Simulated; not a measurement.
This run works on a generated trial structure, not on a known crystal.

Input and command of a plane-wave DFT calculation:

```yaml
crystal:
  lattice:
    - [3.1866352, 1.83980469, 2.62917301]
    - [-3.1866352, 1.83980469, 2.62917301]
    - [0.0, -3.67960939, 2.62917301]
  atoms:
    - { symbol: Pt, position: [0.0, 0.0, 0.0] }
    - { symbol: W, position: [0.5, 0.5, 0.5] }
    - { symbol: S, position: [0.0, 0.5, 0.5] }
    - { symbol: S, position: [0.5, 0.0, 0.5] }
    - { symbol: S, position: [0.5, 0.5, 0.0] }
basis:
  ecutwfc: 420
kpoints:
  mp_grid: { grid: [6, 6, 6] }
hamiltonian:
  xc: pbe
scf:
  occupations: { method: gaussian, width: 0.1 }
  lower_state_search: "off"
output:
  forces: true
  stress: true
  eigenvalues: true
relax:
  adjacent_minimum: "off"
  f_tol: 0.04
  max_steps: 70
  cell: { stress_tol: 0.4 }
```

```bash
dft run input.yaml --threads 1 --pin off --max-ram 2560MiB --backend cpu --events-out ev --progress --plain --runs-dir out
```

Processor: Intel(R) Xeon(R) Processor @ 2.50GHz (Skylake/Cascade Lake), 1 thread, on a host shared with other jobs.

Task: How long does it run, and how much memory does it take?

Result: About 91 s, peak memory 0.44 GiB. It solves 30 bands at 32 k points (after reduction by symmetry) with about 1931 plane waves (on the last cell), in 63 SCF iterations over 10 ionic steps.
